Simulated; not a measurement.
Level of theory: DFT PBE, scalar-relativistic, plane waves, PAW. Settings: cutoff 420 eV, Γ-centred meshes spaced at most about 0.3 Å⁻¹, and about 0.25 Å⁻¹ or finer for metals (2π included), Gaussian smearing. No spin polarisation.

These are static total energies at zero pressure.

Question: Order these relaxed structures of AlGa3Sb2 by energy, lowest first, with the energy over the lowest of them.
A.

```
CELL_PARAMETERS angstrom
5.54433 0.00000 0.00000
-2.77217 4.80153 0.00000
0.00000 0.00000 5.54221
ATOMIC_POSITIONS crystal
Al 0.00000 0.00000 0.50000
Ga 0.50000 0.50000 0.00000
Ga 0.00000 0.50000 0.00000
Ga 0.50000 0.00000 0.00000
Sb 0.66667 0.33333 0.50000
Sb 0.33333 0.66667 0.50000
```

B.

```
CELL_PARAMETERS angstrom
2.83121 1.63460 4.71113
-2.83121 1.63460 4.71113
0.00000 -3.26920 4.71113
ATOMIC_POSITIONS crystal
Al 0.50000 0.50000 0.50000
Ga 0.50000 0.00000 0.50000
Ga 0.50000 0.50000 0.00000
Ga 0.00000 0.50000 0.50000
Sb 0.86504 0.86504 0.86504
Sb 0.13496 0.13496 0.13496
```

C.

```
CELL_PARAMETERS angstrom
5.52018 0.00000 0.00000
-2.76009 4.78062 0.00000
0.00000 0.00000 8.00772
ATOMIC_POSITIONS crystal
Al 0.00000 0.00000 0.50000
Ga 0.50000 0.00000 0.50000
Ga 0.00000 0.50000 0.50000
Ga 0.50000 0.50000 0.50000
Sb 0.00000 0.00000 0.83333
Sb 0.00000 0.00000 0.16667
```

D.

```
CELL_PARAMETERS angstrom
4.84067 0.00000 0.00000
-2.42034 4.19215 0.00000
0.00000 0.00000 10.52825
ATOMIC_POSITIONS crystal
Al 0.00000 0.00000 0.00000
Ga 0.33333 0.66667 0.50000
Ga 0.66667 0.33333 0.50000
Ga 0.00000 0.00000 0.50000
Sb 0.00000 0.00000 0.75693
Sb 0.00000 0.00000 0.24307
```

Answer: B (0 meV/atom), A (106 meV/atom), C (297 meV/atom), D (481 meV/atom). Forms: B R-3m; A P6/mmm; C P6/mmm; D P6/mmm. Counting Sb atoms around Al and Ga (those within 1.25 times the shortest such distance or 1.15 times the sum of covalent radii, 1.27 where that leaves under three; the shortest distance is added where it exceeds 1.18 times the sum of covalent radii; a slash parts the counts of unlike sites): B has Al 6 from 3.3 Å, Ga 6 from 3.2 Å; A has Al 6 from 3.2 Å, Ga 4 from 3.2 Å; C has Al 2, Ga 4 from 3.8 Å; D has Al 2, Ga 2/6 from 3.9 Å. C holds Sb–Sb pairs (shortest 2.67 Å) (bonds between like non-metal atoms; other contacts aren't counted). All come from invented guesses. The lowest form computed isn't among them: it has space group P3m1 (No. 156), 23.6 Å³/atom and lies 121 meV/atom below the best shown. Even the lowest of the cells shown lies +0.17 eV/atom against the elements.

These runs have no spin–orbit coupling, which can matter for Sb. Cells relaxed within their symmetry can be saddle points. Some types were kept out of the candidates beforehand, so the set may lack a known form.
